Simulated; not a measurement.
## Computed against measured: dipole moment

6 molecules with oxygen; the dipole moment in D, computed less measured. Shapes, held fixed at every level: PBE0-D4/def2-TZVP. No vibrational averaging. Dipoles are compared by magnitude; molecules under 1 D, whose direction can flip, are left out. Programs: an electronic-structure code. Measured values: NIST CCCBDB.

Levels: A = PBE-D4/def2-TZVPP; B = r2SCAN-D4/def2-TZVPP; C = B3LYP-D4/def2-TZVPP; D = wB97M-V/def2-TZVPP.

```
                 molecule  measured      A      B      C      D
      H2CO (formaldehyde)      2.33  -0.21  -0.10  -0.02   0.00
   CHFO (formyl fluoride)      2.02  -0.07  +0.02  +0.07  +0.09
SO2F2 (sulfuryl fluoride)      1.12  -0.01  +0.02  +0.01  +0.04
          CH4O (methanol)      1.70  -0.14  -0.10  -0.06  -0.06
          C2H4O (oxirane)      1.89  -0.19  -0.11  -0.02  -0.01
          C3H6O (acetone)      2.88  -0.02  +0.09  +0.11  +0.11
```

(1) Which level does best on this set, which worst, and which err to one side?

Answers

(1) 
| level | kind | mean error | mean absolute error | worst case |
| --- | --- | --- | --- | --- |
| PBE-D4/def2-TZVPP | GGA | -0.107 | 0.107 | H2CO |
| r2SCAN-D4/def2-TZVPP | meta-GGA | -0.030 | 0.073 | C2H4O |
| B3LYP-D4/def2-TZVPP | global hybrid | +0.015 | 0.048 | C3H6O |
| wB97M-V/def2-TZVPP | range-separated hybrid | +0.028 | 0.052 | C3H6O |

On this set B3LYP-D4/def2-TZVPP has the smallest mean absolute error and PBE-D4/def2-TZVPP the largest. PBE-D4/def2-TZVPP is too low in 6 of 6. The smallest two are near a tie. The largest two are near a tie. The set is small.

Timing: 30 timed runs behind this (inputs of 4 to 10 atoms) took 0.4 s to 2.3 min of wall time each (median 2.4 s), on 2 to 4 threads of Arm Neoverse V1 (where recorded). Among them: PBE-D4/def2-TZVPP single point (6 runs), 0.4 to 2.9 s each; PBE0-D4/def2-TZVP vibrational analysis (6 runs), 4 s to 2.3 min each. Each time covers all that its run computed. Some hosts were shared, so the times are rough. The program was a development build.
